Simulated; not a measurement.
Level of theory: DFT PBE, scalar-relativistic, plane waves, PAW. Several structures of Al₃RuN were relaxed, and the powder pattern of one of them was computed from 10° to 70° in 2θ (λ = 1.5406 Å; lines under 1 % are left out).

Cu Kα1 powder pattern (kinematic, no thermal factors).
2θ (°) (relative intensity): 17.68 (78), 21.09 (38), 27.65 (74), 33.33 (89), 35.79 (12), 36.67 (4), 37.40 (13), 38.26 (21), 40.73 (10), 41.91 (62), 42.18 (100), 42.94 (48), 45.45 (64), 46.30 (16), 46.78 (13), 48.67 (4), 52.62 (37), 54.89 (3), 55.32 (5), 56.48 (16), 57.10 (7), 57.72 (2), 59.46 (21), 60.67 (3), 62.86 (17), 64.31 (6), 64.89 (1), 65.28 (3), 65.86 (5), 66.61 (3), 66.89 (3), 67.10 (3), 69.52 (5)

Question: Which structure gives it?
A.

```cif
data_structure
_symmetry_space_group_name_H-M 'P4mm'
_symmetry_Int_Tables_number 99
_cell_length_a 3.6220
_cell_length_b 3.6220
_cell_length_c 5.3762
_cell_angle_alpha 90.000
_cell_angle_beta 90.000
_cell_angle_gamma 90.000
_cell_volume 70.53
loop_
_atom_site_label
_atom_site_type_symbol
_atom_site_symmetry_multiplicity
_atom_site_Wyckoff_symbol
_atom_site_fract_x
_atom_site_fract_y
_atom_site_fract_z
_atom_site_occupancy
Al1 Al 1 a 0.00000 0.00000 0.03850 1
Al2 Al 2 c 0.50000 0.00000 0.55789 1
Ru1 Ru 1 b 0.50000 0.50000 0.87630 1
N1 N 1 a 0.00000 0.00000 0.39565 1
```

B.

```cif
data_structure
_symmetry_space_group_name_H-M 'P4/mmm'
_symmetry_Int_Tables_number 123
_cell_length_a 3.0334
_cell_length_b 3.0334
_cell_length_c 6.5909
_cell_angle_alpha 90.000
_cell_angle_beta 90.000
_cell_angle_gamma 90.000
_cell_volume 60.65
loop_
_atom_site_label
_atom_site_type_symbol
_atom_site_symmetry_multiplicity
_atom_site_Wyckoff_symbol
_atom_site_fract_x
_atom_site_fract_y
_atom_site_fract_z
_atom_site_occupancy
Al1 Al 2 h 0.50000 0.50000 0.70460 1
Al2 Al 1 a 0.00000 0.00000 0.00000 1
Ru1 Ru 1 b 0.00000 0.00000 0.50000 1
N1 N 1 c 0.50000 0.50000 0.00000 1
```

C.

```cif
data_structure
_symmetry_space_group_name_H-M 'Cmcm'
_symmetry_Int_Tables_number 63
_cell_length_a 2.9543
_cell_length_b 10.0272
_cell_length_c 8.4175
_cell_angle_alpha 90.000
_cell_angle_beta 90.000
_cell_angle_gamma 90.000
_cell_volume 249.36
loop_
_atom_site_label
_atom_site_type_symbol
_atom_site_symmetry_multiplicity
_atom_site_Wyckoff_symbol
_atom_site_fract_x
_atom_site_fract_y
_atom_site_fract_z
_atom_site_occupancy
Al1 Al 4 c 0.00000 0.05223 0.75000 1
Al2 Al 8 f 0.50000 0.13779 0.47158 1
Ru1 Ru 4 c 0.00000 0.23989 0.25000 1
N1 N 4 a 0.00000 0.00000 0.50000 1
```

Answer: C. Its strongest line, at 2θ = 42.18°, has d = λ/(2 sin θ) = 2.141 Å and is the (1 3 1) reflection of the conventional Cmcm cell with a = 2.954 Å, b = 10.027 Å, c = 8.417 Å. The others have their strongest lines at 29.7° (A); 40.4° (B).

The cells needn't be stable.
